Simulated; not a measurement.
Theory: DFT PBE, scalar-relativistic, plane waves, PAW. All cells share a 420 eV cutoff and Γ-centred k meshes spaced about 0.3 Å⁻¹ or finer (0.25 for metals, 2π included). No spin polarisation.

These are static total energies at zero pressure.

Two forms of Sn4C were relaxed alike.

1.

```
CELL_PARAMETERS angstrom
3.53050 -4.84885 0.00000
3.53050 4.84885 0.00000
0.00000 0.00000 3.43771
ATOMIC_POSITIONS crystal
Sn 0.75168 0.24832 0.50000
Sn 0.26114 0.26114 0.00000
Sn 0.73886 0.73886 0.00000
Sn 0.24832 0.75168 0.50000
C 0.50000 0.50000 0.50000
```

2.

```
CELL_PARAMETERS angstrom
3.47176 0.00000 0.00000
-1.73588 3.00663 0.00000
0.00000 0.00000 10.93113
ATOMIC_POSITIONS crystal
Sn 0.33333 0.66667 0.87528
Sn 0.33333 0.66667 0.37918
Sn 0.66667 0.33333 0.12472
Sn 0.66667 0.33333 0.62082
C 0.00000 0.00000 0.00000
```

Question: Which is lower in energy, and by how much?

Answer: Cell 2 is lower, by 48 meV/atom. Cell 1 has space group Cmmm (No. 65), 23.5 Å³/atom and no gap on its mesh; cell 2 has space group P-3m1 (No. 164), 22.8 Å³/atom and no gap. The denser one is the lower, and pressure would at first widen the difference. Even the lower one lies +0.55 eV/atom against the reference forms of the elements (uncorrected), so neither is stable at this level. In cell 1, around Sn on a site of symmetry m2m lie 1 C at 2.44 Å and 12 Sn at 3.43–3.53 Å; Sn on a site of symmetry 2mm has 2 C at 2.41 Å and 12 Sn at 3.37–3.69 Å; C has 6 Sn at 2.41–2.44 Å. In cell 2, Sn on its first site is surrounded by 3 C at 2.42 Å and 12 Sn at 3.38–3.47 Å; Sn on its second site is surrounded by 12 Sn at 3.32–3.47 Å; C has 6 Sn at 2.42 Å. Both come from trial cells of a structure search.

Cells relaxed within their symmetry can be saddle points.

Wall-clock times, where recorded: PBE cell relaxation (2 runs, 5 atoms), 92 s to 3.3 min each on one thread; PBE phonon run, 4.9 min on 3 threads. They ran on Arm Neoverse V2. Launch command of the longest: `dft run input.yaml --threads 3 --pin off --max-ram 7680MiB --backend cpu --events-out ev --progress --plain --runs-dir out`. This isn't a like-for-like benchmark. The hosts were shared, so the times are rough. The program was a development build.
